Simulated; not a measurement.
# LaCoO3 (perovskite): a single-point run

Wanted: a converged single-point run for LaCoO3 (perovskite), and a check of what comes out. The structure is shown as the input types it.

Method: DFT PBE, spin-orbit coupling, plane waves, PAW.

### 1 The structure to begin with

The structure is cubic, space group Pm-3m (No. 221). Conventional cell: a = 3.838 Å, b = 3.838 Å, c = 3.838 Å, α = 90.00°, β = 90.00°, γ = 90.00°. La (site symmetry m-3m) has 12 O at 2.71 Å as nearest neighbours. Co (site symmetry m-3m) is surrounded by 6 O at 1.92 Å. O (site symmetry 4/mmm) has 2 Co at 1.92 Å and 4 La at 2.71 Å as nearest neighbours.

Coordinates:

```xyz
5
Lattice="3.8376 0.0000 0.0000 0.0000 3.8376 0.0000 0.0000 0.0000 3.8376" Properties=species:S:1:pos:R:3 pbc="T T T"
La    0.0000    0.0000    0.0000
Co    1.9188    1.9188    1.9188
O     0.0000    1.9188    1.9188
O     1.9188    1.9188    0.0000
O     1.9188    0.0000    1.9188
```

### 2 Running it

The input, input.yaml:

```yaml
crystal:
  lattice:
    - [3.8375587548, 0.0, 0.0]
    - [0.0, 3.8375587548, 0.0]
    - [0.0, 0.0, 3.8375587548]
  atoms:
    - { symbol: La, position: [0.0, 0.0, 0.0] }
    - { symbol: Co, position: [0.5, 0.5, 0.5], spin: 4.0, spin_axis: [0.0, 0.0, 1.0] }
    - { symbol: O, position: [0.0, 0.5, 0.5] }
    - { symbol: O, position: [0.5, 0.5, 0.0] }
    - { symbol: O, position: [0.5, 0.0, 0.5] }
basis:
  ecutwfc: 420
  ecutrho_ratio: 4
kpoints:
  mp_grid: { grid: [8, 8, 8] }
hamiltonian:
  xc: pbe
scf:
  occupations: { method: methfessel_paxton, width: 5.0 }
  max_iter: 80
output:
  forces: true
  stress: true
magnetization:
  noncollinear: true
  spin_orbit: true
```

Run with:

```console
> dft run input.yaml --threads 4 --pin off --max-ram 8192MiB --backend cpu --events-out ev --progress --plain --runs-dir out
```

What happens when this is run?

This run ends as converged, with warnings (seeded moment not kept, stress scf threshold loose). Its log warns: «output.stress: scf.convergence.dr2_threshold = 1e-7 eV (the SCF's general default) is looser than the 5e-10 eV advised for a printed stress (1e-10 eV for each atom of the ...»

In the input, scf.occupations.method is methfessel_paxton; scf.occupations.width is 5.0. A smearing of this width stands for electrons at many thousands of kelvin; it empties bonding states and fills antibonding ones.

To check: set scf.occupations.method to gaussian and scf.occupations.width to 0.05.

Of two timed runs behind this (inputs of 5 atoms), the shorter took 12 s of wall time and the longer 17 s, on 4 threads of AMD EPYC 9R45 (Zen 5). Of these: PBE single point with spin-orbit coupling, 12 s. The hosts were shared, so the times are rough. The program was a development build.
